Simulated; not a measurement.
## A strain series on MgZrN2 (ordering on rocksalt): isotropic on every length

An ordered 4-atom cell of MgZrN2 on the rocksalt lattice (R-3m), relaxed with r2SCAN in a plane-wave code, then strained (isotropic on every length; changes of length per length, axes as in the cell below) with the atoms relaxed again within the symmetry that is left. Space group R-3m (No. 166), trigonal; conventional cell a = 3.214 Å, c = 15.384 Å, 11.47 Å³ an atom. Around Mg lie 6 N at 2.29 Å; around Zr lie 6 N at 2.22 Å; around N lie 3 Zr at 2.22 Å and 3 Mg at 2.29 Å. These are computed values for a spin-unpolarised cell that may be hypothetical; none is a measurement.

```
Mg Zr N
1.0
     1.60679    0.92768    5.12784
    -1.60679    0.92768    5.12784
     0.00000   -1.85536    5.12784
Mg Zr N
1 1 2
Direct
  0.00000 0.00000 0.00000
  0.50000 0.50000 0.50000
  0.24612 0.24612 0.24612
  0.75388 0.75388 0.75388
```

Gaps are the least over each mesh (PBE 10×10×10, r2SCAN 10×10×10, HSE06 6×6×6 when unstrained) and the special points, which keep their unstrained names; stress is the change from the unstrained cell, compression positive.

```tsv
strain (%)	gap, PBE (eV)	gap, r2SCAN (eV)	gap, HSE06 (eV)	edges, HSE06	mean stress, r2SCAN (GPa)	energy rise, r2SCAN (meV/atom)
-5.0	0.706	1.089	1.671	Γ → F	+40.28	180.4
-3.0	0.872	1.255	1.841	Γ → F	+21.07	60.9
-2.5	0.909	1.292	1.879	Γ → F	+16.97	41.6
0.0	1.072	1.454	2.042	Γ → F	0.00	0.0
```

**Question.** Estimate the row for a strain of -2.0 %.

**Answer.**
```tsv
strain (%)	gap, PBE (eV)	gap, r2SCAN (eV)	gap, HSE06 (eV)	edges, HSE06	mean stress, r2SCAN (GPa)	energy rise, r2SCAN (meV/atom)
-2.0	0.945	1.328	1.914	Γ → F	+13.13	26.2
```

Wall times with 4 atoms in the input: PBE single point (5 runs), 1.5 to 6.2 s each; r2SCAN single point (5 runs), 3.5 to 16 s each; HSE06 single point (5 runs), 49 s to 3 min each. They ran on 2 threads (processor not recorded). Each time covers all that its run computed. The program was a development build.
